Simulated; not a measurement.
Theory: DFT PBE, scalar-relativistic, plane waves, PAW. Cutoff 420 eV, Γ-centred meshes of about 0.25 Å⁻¹ or finer for metals and 0.3 Å⁻¹ for insulators (2π included), Gaussian smearing. Collinear spin where magnetic atoms keep a moment.

These are static total energies at zero pressure.

Two forms of Be₂CoO₃ were relaxed alike.

A. (ferromagnetic moments up to 1.1 μB)

```xyz
6
Lattice="2.5401 0.0000 0.0000 0.0000 2.5401 0.0000 0.0000 0.0000 10.2695" Properties=species:S:1:pos:R:3 pbc="T T T"
Be    0.0000    0.0000    8.5426
Be    1.2700    1.2700    6.9404
Co    1.2700    1.2700    2.2497
O     0.0000    0.0000    6.7996
O     0.0000    0.0000    2.7185
O     1.2700    1.2700    8.6924
```

B. (ferromagnetic moments up to 2.2 μB)

```xyz
6
Lattice="2.5585 1.4771 3.1403 -2.5585 1.4771 3.1403 0.0000 -2.9543 3.1403" Properties=species:S:1:pos:R:3 pbc="T T T"
Be    0.0000    0.0000    2.6515
Be    0.0000    0.0000    6.7694
Co    0.0000    0.0000    4.7105
O     0.0000    1.4771    3.1403
O    -1.2792   -0.7386    3.1403
O     1.2792   -0.7386    3.1403
```

Task: Which form is favoured at zero pressure, and by what margin per atom?

Result: A is lower, by 198 meV/atom. A has space group P4mm (No. 99), 11.0 Å³/atom and no gap on its mesh; B has space group R-3m (No. 166), 11.9 Å³/atom and no gap. Counting O atoms around Be and Co (those within 1.25 times the shortest such distance or 1.15 times the sum of covalent radii), A has Be 5, Co 4 and B has Be 3, Co 6. In A, Be on its first site has 5 O at 1.74–1.80 Å; Co has 4 O at 1.86 Å; around O on its first site lie 5 Be at 1.74–1.80 Å; 3 more sites not described. In B, Be is surrounded by 3 O at 1.56 Å and 1 Co at 2.06 Å; around Co lie 2 Be at 2.06 Å and 6 O at 2.16 Å; O has 2 Be at 1.56 Å and 2 Co at 2.16 Å. Both come from trial cells of a structure search, whose lowest cell (P3m1, 11.6 Å³/atom) lies 295 meV/atom below the lower of the two.

No dispersion correction is applied, so the spacing and binding between layers, chains or molecules are poorly described (P4mm), and this can change margins and order among such cells. No Hubbard U is applied to the open shell of Co. The magnetic state reached may not be the lowest. In such compounds a missing gap is often an artefact of a semilocal functional without U, since the open shell pins the Fermi level. Cells relaxed within their symmetry can be saddle points. Some structure types and database cells were kept out of the candidates from the start, so a known form may be missing.

Run times: 3 of the runs behind this (PBE cell relaxation; inputs of 6 atoms) took 2.4 to 13 min of wall time each, on one thread of Arm Neoverse V2. Launch command: `dft run input.yaml --threads 1 --pin off --max-ram 2560MiB --backend cpu --events-out ev --progress --plain --runs-dir out`. The hosts were shared, and the program was a development build.
